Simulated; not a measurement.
A relaxed cell of MgCd2Te3 is given with its symmetry left out. The cell was found from a structure generator's guess, not taken from experiment.

Level of theory: DFT PBE, scalar-relativistic, plane waves, PAW. Cutoff 420 eV, Γ-centred mesh, Gaussian smearing, no spin polarisation.

```
Mg Cd Te
1.0
     3.09796   -6.63311    0.00000
     3.09796    6.63311    0.00000
     0.00000    0.00000    4.58841
Mg Cd Te
1 2 3
Cartesian
  0.0000 0.0000 0.0000
  3.0980 -1.9206 2.2942
  3.0980 1.9206 2.2942
  3.0980 -4.7637 2.2942
  3.0980 0.0000 0.0000
  3.0980 4.7637 2.2942
```

The zero of energy is the elements' standard structures at the same level; no fitted shifts are applied.

Task: What space group does it have?

Result: Cmmm (No. 65). Conventional cell: a = 6.196 Å, b = 13.266 Å, c = 4.588 Å. Mg has 6 Te at 2.96–3.10 Å; around Cd lie 5 Te at 2.84–3.10 Å; Te on a site of symmetry m2m has 1 Cd at 2.84 Å, 2 Mg at 2.96 Å and 2 Cd at 3.10 Å; Te on a site of symmetry mmm has 4 Cd at 2.99 Å and 2 Mg at 3.10 Å.

Task: What is its formation energy per atom?

Result: −0.45 eV/atom.

Task: Is it a metal?

Result: Yes, bands cross the Fermi level on the 6×6×8 mesh.

The last run used a 6×6×8 mesh (in the run's order of axes) for its 6-atom cell and Gaussian smearing of 0.10 eV. The end has C2/m (No. 12) at a tolerance of 0.01 Å; the cell shown is made exact in the group found at 0.05 Å. These runs have no spin–orbit coupling, which can matter for Te. The reference form of Te is held partly by dispersion forces, which this level lacks. A structure relaxed within its symmetry needn't be a true minimum. Another cell of the same search, in I-4m2, lies 153 meV/atom lower, so this cell isn't the stable form at this level.

Cost: 3 of the runs behind this (PBE cell relaxation; inputs of 6 atoms) needed 31 s to 3.5 min of wall time each, on one thread of Intel Xeon 6975P-C (Granite Rapids). Launch command: `dft run input.yaml --threads 1 --pin off --max-ram 2560MiB --backend cpu --events-out ev --progress --plain --runs-dir out`. The hosts were shared with other jobs. The program was a development build.
